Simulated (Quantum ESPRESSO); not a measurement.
# TiO: phonons with PW91

The system is TiO.

```xyz
2
Lattice="0.0000 2.4693 2.4693 2.4693 0.0000 2.4693 2.4693 2.4693 0.0000" Properties=species:S:1:pos:R:3 pbc="T T T"
Ti    0.0000    0.0000    0.0000
O     1.2346    1.2346    1.2346
```

The cell comes from a database or a generator and needn't be the stable form of this composition.

| Quantity | Value |
| --- | --- |
| Program | Quantum ESPRESSO 7.5 |
| Task | phonons |
| Functional | PW91 |
| Potentials or basis | PseudoDojo 0.4.1 SR PBE standard |
| Cutoff | 1143 eV |
| Density cutoff | 4572 eV |
| k mesh | 9 × 9 × 9 |
| Occupations | methfessel-paxton, width 0.136 eV |
| Spin | no spin polarisation |
| Mixing beta | 0.5 |
| Most SCF iterations | 120 |
| SCF threshold | 4e-10 Ry |

```json
{
 "Relaxed volume": "12.38 Å³/atom",
 "Relaxed cell": "a = 3.272 Å, b = 3.272 Å, c = 3.272 Å, α = 60.00°, β = 60.00°, γ = 60.00°",
 "Space group after relaxing (to 0.05 Å)": "F-43m (No. 216)",
 "Pressure after relaxing": "0.0 GPa",
 "Band gap on the k mesh": "none (metal or under the smearing width)",
 "Highest phonon frequency at Γ": "152 cm⁻¹"
}
```

Step by step:
```csv
step,energy change (eV),largest force (eV/Å),pressure (GPa),volume (Å³)
1,0.0000,0.0000,-22.23,30.11
2,-0.3612,0.0000,-11.69,26.83
3,-0.4263,0.0000,6.24,23.94
4,-0.4416,0.0000,-0.75,24.87
5,-0.4419,0.0000,-0.04,24.77
6,-0.4419,0.0000,0.00,24.76
```

Final structure:
```xyz
2
Lattice="0.0000 2.3134 2.3134 2.3134 0.0000 2.3134 2.3134 2.3134 0.0000" Properties=species:S:1:pos:R:3 pbc="T T T"
Ti    0.0000    0.0000    0.0000
O     1.1567    1.1567    1.1567
```

Levels at points of the mesh, in eV from the Fermi level:
```csv
k point,band 7,band 8,band 9,band 10,band 11,band 12
"(0.00, 0.00, 0.00)",-7.29,-7.29,-1.23,0.43,0.43,3.15
```

Phonon frequencies in cm⁻¹ (negative: imaginary):
| q point | frequencies |
| --- | --- |
| (0.000, 0.000, 0.000) | 30 30 30 152 152 152 |

Mode Grüneisen parameters of phonons at Γ, in order of frequency: n/a, n/a, n/a, 12.11, 12.11, 12.11

Optical modes at Γ, degenerate ones joined:
| cm⁻¹ | components | symmetry | active in |
| --- | --- | --- | --- |
| 131 | 3 | T2 | IR and Raman |

Frequencies at 99 % and 101 % of the volume (pressures 1.7 and -1.7 GPa), ions relaxed:
```
mode  99 % (cm⁻¹)  101 % (cm⁻¹)  Grüneisen parameter
   4        170.3         133.7                12.11
   5        170.3         133.7                12.11
   6        170.3         133.7                12.11
```

Wall time 25 min on 1 thread of Intel(R) Xeon(R) Platinum 8259CL CPU @ 2.50GHz (Skylake/Cascade Lake), on a shared host, peak memory 0.08 GiB.

Caveat: the mesh is thin for the phonons of a metal; the potentials were made for another functional, which shifts forces and pressure; the volume moved by over 15 % at a fixed basis, so the end points are rough; before the sum rule the acoustic modes lie tens of cm⁻¹ from zero, a sign that the density grid also shifts the optical modes; semilocal functionals often make such compounds metallic where correlation or magnetic order opens a gap, which also shifts bond lengths.
